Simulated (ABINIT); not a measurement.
An input for ABINIT 10.8.3 (patched build) (InTe2):

File run.abi:

```
ndtset 2

pp_dirpath "./"
pseudos "In.hgh, Te.hgh"

acell 3*1.0 Angstrom
rprim
     4.0285996700     0.0000000000     0.0000000000
    -2.0142998300     3.4888696600     0.0000000000
     0.0000000000     0.0000000000     6.3922858500
ntypat 2
znucl 49 52
natom 3
typat 1 2 2
xred
            0.0            0.0            0.0
            2/3            1/3   0.7486481100
            1/3            2/3   0.2513518900

ecut 18.0

ngkpt 6 6 4
nshiftk 1
shiftk 0.0 0.0 0.5

ixc 7

nband 28
occopt 3
tsmear 0.00183747

nspinor 2
nspden 1
so_psp 2*1

nstep 75

prteig 0
prtebands 0
prtwf 0
prtden 0
prtpot 0

kptopt1 1
tolvrs1 1.0e-15
prtwf1 1
tolwfr1 1.0e-14
nbdbuf1 4
nline1 6

rfphon2 1
rfatpol2 1 3
rfdir2 1 1 1
kptopt2 2
nqpt2 1
qpt2 0.0 0.0 0.0
tolvrs2 1.0e-8
```

Potentials or basis: HGH LDA.

The run is started by

```bash
$ abinit run.abi > log 2>&1
```

**Question.** What does the program do with it?

**Answer.** The run stopped without a result. It printed:

run.abo:

```text
.Version 10.8.3 of ABINIT
 DATASET    1 : space group P-3 m 1 (#164); Bravais hP (primitive hexag.)
================================================================================
 Values of the parameters that define the memory need for DATASET  1.
     intxc =       0    ionmov =       0      iscf =       7    lmnmax =       9
     lnmax =       9     mgfft =      48  mpssoang =       5    mqgrid =    3001
     natom =       3  nloc_mem =       1    nspden =       1   nspinor =       2
    nsppol =       1      nsym =      12    n1xccc =       0    ntypat =       2
    occopt =       3   xclevel =       1
       mpw =        2249          nfft =       43200          nkpt =          20
[... 278 lines left out ...]
cutoff_energies: {ecut:  18.0, pawecutdg:  -1.0, }
electrons: {nelect:   1.50000000E+01, charge:   0.00000000E+00, occopt:   3.00000000E+00, tsmear:   1.83747000E-03, }
meta: {optdriver: 1, rfphon: 1, }
...

--- !ERROR
message: |
    At least one of the input variables irdwfk and getwfk
    must refer to a valid _WFK file, in the response function
    case, while for idtset = 2,
    they are irdwfk= 0, and getwfk= 0.
    Action: correct irdwfk or getwfk in your input file.
...
```

Time and hardware: the LDA phonon run with spin-orbit coupling behind this lasted 66 s of wall time on one thread of Intel Xeon 6975P-C (Granite Rapids). The host was shared, so the time is rough.
